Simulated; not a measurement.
Method: DFT PBE, scalar-relativistic, plane waves, PAW. All cells share a 420 eV cutoff and Γ-centred k meshes spaced at most about 0.3 Å⁻¹ (about 0.25 or finer for metals, 2π included). No spin polarisation.

All energies are static (0 K, no zero-point motion).

Two forms of Li2Ge2N3 were relaxed alike.

A.

```
CELL_PARAMETERS angstrom
-2.02681 2.02681 4.72648
2.02681 -2.02681 4.72648
2.02681 2.02681 -4.72648
ATOMIC_POSITIONS crystal
Li 0.50000 0.00000 0.50000
Li 0.00000 0.50000 0.50000
Ge 0.80075 0.80075 0.00000
Ge 0.19925 0.19925 0.00000
N 0.75000 0.25000 0.50000
N 0.25000 0.75000 0.50000
N 0.00000 0.00000 0.00000
```

B.

```
CELL_PARAMETERS angstrom
4.93621 -2.96361 0.00000
4.93621 2.96361 0.00000
0.00000 0.00000 5.92455
ATOMIC_POSITIONS crystal
Li 0.45865 0.54135 0.35342
Li 0.89828 0.10172 0.24317
Li 0.54135 0.45865 0.85342
Li 0.10172 0.89828 0.74317
Ge 0.65080 0.97828 0.55211
Ge 0.02172 0.34919 0.55211
Ge 0.97828 0.65080 0.05211
Ge 0.34919 0.02172 0.05211
N 0.67389 0.92280 0.20931
N 0.07720 0.32611 0.20931
N 0.73654 0.26346 0.57558
N 0.92280 0.67389 0.70931
N 0.32611 0.07720 0.70931
N 0.26346 0.73654 0.07558
```

**Question.** Which would you expect to be lower, and how large is the difference?

**Answer.** They are level within the accuracy (under 1 meV/atom apart). A has space group I4/mmm (No. 139), 11.1 Å³/atom and no gap on its mesh; B has space group Cmc2_1 (No. 36), 12.4 Å³/atom and no gap. Counting N atoms around Ge and Li (those within 1.25 times the shortest such distance or 1.15 times the sum of covalent radii, 1.27 where that leaves under three; a plus sign parts nearer from farther groups; a slash parts the counts of unlike sites), A has Li 2+2, Ge 1+4 and B has Li 2/2+2, Ge 4. In A, around Li lie 2 N at 2.03 Å and 2 N at 2.36 Å; around Ge lie 1 N at 1.88 Å and 4 N at 2.08 Å; N on a site of symmetry -4m2 is surrounded by 4 Ge at 2.08 Å and 2 Li at 2.36 Å; 1 more site not described. In B, around Li on its first site lie 2 N at 2.01–2.11 Å; around Ge lie 4 N at 1.92–2.05 Å and 2 Li at 2.61–2.67 Å; around N on a site of symmetry 1 lie 3 Ge at 1.92–2.05 Å and 1 Li at 2.01 Å; 2 more sites not described. Both come from invented guesses. The lowest form computed isn't among them: it has space group Imm2 (No. 44), 11.9 Å³/atom and lies 41 meV/atom below the best shown.

For metals, differences of a few meV/atom aren't resolved. In I4/mmm an odd number of electrons in the primitive cell allows no gap without spin; a larger cell or a magnetic state could open one. Cells relaxed within their symmetry can be saddle points. Some types were kept out of the candidates beforehand, so the set may lack a known form.
